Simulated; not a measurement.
# Run, Cs2NaYF6

The input, for the program (plane waves, PAW):

```yaml
crystal:
  lattice:
    - [0.0, 4.671391, 4.671391]
    - [4.671391, 0.0, 4.671391]
    - [4.671391, 4.671391, 0.0]
  atoms:
    - { symbol: F, position: [0.775, 0.225, 0.225] }
    - { symbol: F, position: [0.225, 0.775, 0.225] }
    - { symbol: F, position: [0.225, 0.775, 0.775] }
    - { symbol: F, position: [0.775, 0.225, 0.775] }
    - { symbol: F, position: [0.225, 0.225, 0.775] }
    - { symbol: F, position: [0.775, 0.775, 0.225] }
    - { symbol: Na, position: [0.5, 0.5, 0.5] }
    - { symbol: "Y", position: [0.0, 0.0, 0.0] }
    - { symbol: Cs, position: [0.25, 0.25, 0.25] }
    - { symbol: Cs, position: [0.75, 0.75, 0.75] }
  symmetry: { tolerance: 0.0003 }
kpoints:
  mp_grid: { grid: [5, 5, 5], shift: [0, 0, 0] }
  band_path:
    path:
      - [0.0, 0.0, 0.0]
      - [0.5, 0.0, 0.5]
      - [0.625, 0.25, 0.625]
      - [0.375, 0.375, 0.75]
      - [0.0, 0.0, 0.0]
      - [0.5, 0.5, 0.5]
      - [0.5, 0.25, 0.75]
      - [0.5, 0.0, 0.5]
    npoints: 8
magnetization:
  spin_polarized: false
scf:
  occupations: { method: fermi_dirac, width: 0.0478 }
  lower_state_search: "off"
  max_iter: 200
hamiltonian:
  pseudopotentials: { kind: paw }
  xc: pbe
basis:
  ecutwfc: 420
  fft_grid_basis: typed
output:
  forces: true
  stress: true
  eigenvalues: true
  bader: true
  populations: true
  elf: true
  write_potential: true
  volumetric_format: npy
  dos:
    e_range: [-12, 8]
    de: 0.05
    projected: { site_lists: { Cs: [Cs], F: [F], Na: [Na], "Y": ["Y"] } }
checkpoint:
  read: saved_state
```

The saved state is an earlier solution for the same cell, perhaps on another mesh. 

Excerpt of what it printed:

```
SCF iter   1: F=—  Δρ=3.09e-4  dr2=6.69e-5
SCF iter   2: F=—  Δρ=1.63e-4  dr2=1.87e-5
SCF iter   3: F=—  Δρ=6.33e-5  dr2=5.15e-6
SCF iter   4: F=—  Δρ=1.26e-5  dr2=2.18e-7
SCF iter   5: F=-21543.0334 eV  Δρ=3.42e-6  dr2=1.41e-8
Free energy (F): -21543.0334 eV
Harris-Foulkes:  -21543.0334 eV  (|F-HF|=8.83e-8)
Internal energy: -21543.0334 eV  (E = F + TS)
E sigma→0 (E₀):  -21543.0334 eV
Fermi energy:    4.9344 eV
--- Per-component energies (eV) ---
  E_band       = -645.0645
  E_kinetic    = 1959.1777
  E_local      = -6772.6682  (includes V_loc(G=0)·N_el)
  E_nonlocal   = 665.1254
  E_hartree    = 2579.5263
  E_xc         = -1046.8572
  E_vxc        = -1124.7252  (∫ρ·V_xc dr)
  E_paw        = -14425.1411  (= ΣΔE_a)
  E_vpaw       = -531.0360  (= ΣTr[D̂ρ^β])
  E_aug_tail   = 0.0121  (compensation charges beyond the density's cutoff)
  E_ewald      = -4502.2083
  E_smearing   =  0.0000  (= −TS)
--- Stress (GPa, compression-positive) ---
        2.9468       0.0000       0.0000
        0.0000       2.9468       0.0000
        0.0000       0.0000       2.9468
  P = ⅓ Tr σ = 2.9468 GPa (29.468 kbar)
--- Löwdin populations: 10 sites ---
  site symbol       q [e]
     0      F      7.5927
     1      F      7.5927
     2      F      7.5927
     3      F      7.5927
     4      F      7.5927
     5      F      7.5927
     6     Na      8.2275
     7      Y      9.7964
     8     Cs      8.0701
     9     Cs      8.0701
  spilling = 0.0035 (of n_electrons = 80.0000)
--- Bader charges: 10 sites ---
  site symbol  charge [e]  shift [e]
     0      F     -0.8344     0.0001
     1      F     -0.8344     0.0001
     2      F     -0.8344     0.0001
     3      F     -0.8344     0.0001
     4      F     -0.8344     0.0001
     5      F     -0.8344     0.0001
     6     Na      0.9139     0.0002
     7      Y      2.2827     0.0005
     8     Cs      0.9048     0.0000
     9     Cs      0.9048     0.0000
```

Origin: a known structure type with other elements, at an estimated volume, so it need not be a known compound. Caveats: atoms or cell far from equilibrium.

Cost: the run behind this (10 atoms in its input) needed 82 s of wall time on one thread (processor not recorded). The program was a development build.
